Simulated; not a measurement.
ZrS₂ (fluorite), relaxed with r2SCAN. Zr is surrounded by 8 S at 2.71 Å; S is surrounded by 4 Zr at 2.71 Å.

Space group Fm-3m (No. 225). a = 6.257 Å, b = 6.257 Å, c = 6.257 Å, α = 90.00°, β = 90.00°, γ = 90.00°
```tsv
atom	site	symmetry	x	y	z
Zr	4a	m-3m	0.0000	0.0000	0.0000
S	8c	-43m	0.2500	0.7500	0.7500
```

The questions ask for values computed with an electronic-structure code on this geometry. No magnetic order. The prototype was imposed, so other structures may be more stable.

Given (8×8×8 mesh): LDA gives no gap: the lowest nominally empty band dips 0.16 eV below the top of the last filled one (its bottom at Γ, the top at W–X (0.50 of the way from W)), so the cell is a metal or semimetal at this level.

(1) How does the gap change from LDA to PBE (8×8×8)?

(2) How does the gap change from LDA to PBE+SOC (8×8×8)?

(3) Estimate the gap with HSE06 on 6×6×6.

(4) Estimate the gap with HSE06+SOC on 4×4×4.

(5) Roughly how does the cost of the PBE+SOC run (8×8×8) compare with r2SCAN's (8×8×8)?

(6) What do these levels agree on?

## Answers

(1) With PBE the bands overlap by 0.14 eV (counted from 1, band 12 peaks at W–X (0.80 of the way from W) and band 13 bottoms out at Γ): no gap.

(2) PBE+SOC gives no gap: the lowest nominally empty band dips 0.14 eV below the top of the last filled one (its bottom at Γ, the top at X–U (0.20 of the way from X)), so the cell is a metal or semimetal at this level. Spin-orbit coupling itself accounts for +0.001 eV.

(3) With HSE06 the valence top lies at X and the conduction bottom at Γ, 0.59 eV higher; the smallest vertical gap, at X, is 0.64 eV.

(4) HSE06+SOC gives an indirect gap of 0.59 eV, from X to Γ; the least direct gap is 0.64 eV at X.

(5) About 2.4 times as much (40 core-seconds against 16 core-seconds, on 2 threads of AMD EPYC (Zen 3), with other jobs on the host).

(6) The levels disagree on the kind of gap: indirect with r2SCAN, HSE06, HSE06+SOC; no gap with LDA, PBE, PBE+SOC.

Only the levels marked +SOC include spin-orbit coupling.

The meshes of the hybrids are coarse, so their gaps aren't converged to the digits shown.
